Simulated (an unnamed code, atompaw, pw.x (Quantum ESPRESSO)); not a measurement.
## From atom to crystal: PAW (atompaw) potential for H (Z = 1)

* Element: hydrogen (H)
* Generator: atompaw 4.2.0.5
* Type: PAW
* Functional: PBE
* Relativity: scalar-relativistic
* Frozen core: none
* Valence charge: 1
* Reference configuration: 1s1
* Partial waves: 1s (bound): rc 1.30 bohr; 1s channel at 0.95 Ry: rc 1.30 bohr; 2p channel at -0.2 Ry: rc 1.30 bohr
* Local potential: ultrasoft scheme with l = 2 at 0 Ry, radius 1.05 bohr
* Core correction: none
* Augmentation charge: sinc compensation charge, radius 1.25 bohr; PAW radius 1.30 bohr; waves and projectors: custom rrkj vanderbiltortho

Atomic tests: cutoffs needed: 15 Ry and 21 Ry (the cutoffs (Ry, on a coarse ladder) from which the occupation-weighted sum of valence levels, in a spherical-Bessel basis at the reference potential, stays within 10 and 1 mRy of its value at 400 Ry); ghost test: no extra level below or beside the all-electron valence levels (s, p, d, f tested) (spherical-Bessel basis up to 400 Ry, 20 bohr box); lowest eigenvalue of the overlap operator: 0.72 (p channel).

Crystal test: bcc H in pw.x 7.5, no spin, 18³ k-points, Fermi–Dirac smearing 0.01 Ry, cutoffs 40/400 Ry. The lattice is a test structure that the element need not adopt, and mesh and smearing are coarse.

pw.x input:

```
&control
  calculation='scf', prefix='x', pseudo_dir='./', outdir='./tmp', tstress=.true., disk_io='low'
/
&system
  ibrav=0, nat=1, ntyp=1, ecutwfc=40, ecutrho=400, nbnd=7,
  occupations='smearing', smearing='fd', degauss=0.01
/
&electrons
  conv_thr=1e-09, mixing_beta=0.4, electron_maxstep=70
/
ATOMIC_SPECIES
H 1.0 H.UPF
CELL_PARAMETERS angstrom
  -0.91187954 0.91187954 0.91187954
  0.91187954 -0.91187954 0.91187954
  0.91187954 0.91187954 -0.91187954
ATOMIC_POSITIONS crystal
H 0.0000 0.0000 0.0000
K_POINTS automatic
18 18 18 0 0 0
```

```bash
pw.x < H.scf.in > H.scf.out
```

**Question.** How does the run end?

**Answer.** It converges; the pressure is -2.36 GPa against -2.27 GPa from all-electron LAPW.  The log shows:

```
Message from routine setup:
     using ibrav=0 with symmetry is DISCOURAGED, use correct ibrav instead
     lattice parameter (alat)  =       2.9847  a.u.
     unit-cell volume          =      20.4677 (a.u.)^3
     number of electrons       =         1.00
     number of Kohn-Sham states=            7
     kinetic-energy cutoff     =      40.0000  Ry
     charge density cutoff     =     400.0000  Ry
     scf convergence threshold =      1.0E-09
     Exchange-correlation= SLA PW PBX PBC
     number of k points=   195  Fermi-Dirac smearing, width (Ry)=  0.0100
     iteration #  1     ecut=    40.00 Ry     beta= 0.40
     total energy              =      -1.07536843 Ry
     estimated scf accuracy    <       0.00000126 Ry
     iteration #  2     ecut=    40.00 Ry     beta= 0.40
     total energy              =      -1.07533575 Ry
     estimated scf accuracy    <       0.00000071 Ry
     iteration #  3     ecut=    40.00 Ry     beta= 0.40
     total energy              =      -1.07532759 Ry
     estimated scf accuracy    <       0.00000002 Ry
     iteration #  4     ecut=    40.00 Ry     beta= 0.40
     total energy              =      -1.07532766 Ry
     estimated scf accuracy    <          4.9E-09 Ry
     iteration #  5     ecut=    40.00 Ry     beta= 0.40
     the Fermi energy is     3.6005 ev
!    total energy              =      -1.07532766 Ry
     estimated scf accuracy    <          2.7E-14 Ry
     smearing contrib. (-TS)   =      -0.00045144 Ry
     convergence has been achieved in   5 iterations
          total   stress  (Ry/bohr**3)                   (kbar)     P=      -23.61
```

One of the runs behind this, made with atompaw, took 0.28 s of wall time on one thread of Intel Xeon Platinum 8559C. Launch command: `atompaw < H.input > H.log`. The machine was shared with other jobs, which can slow a run.
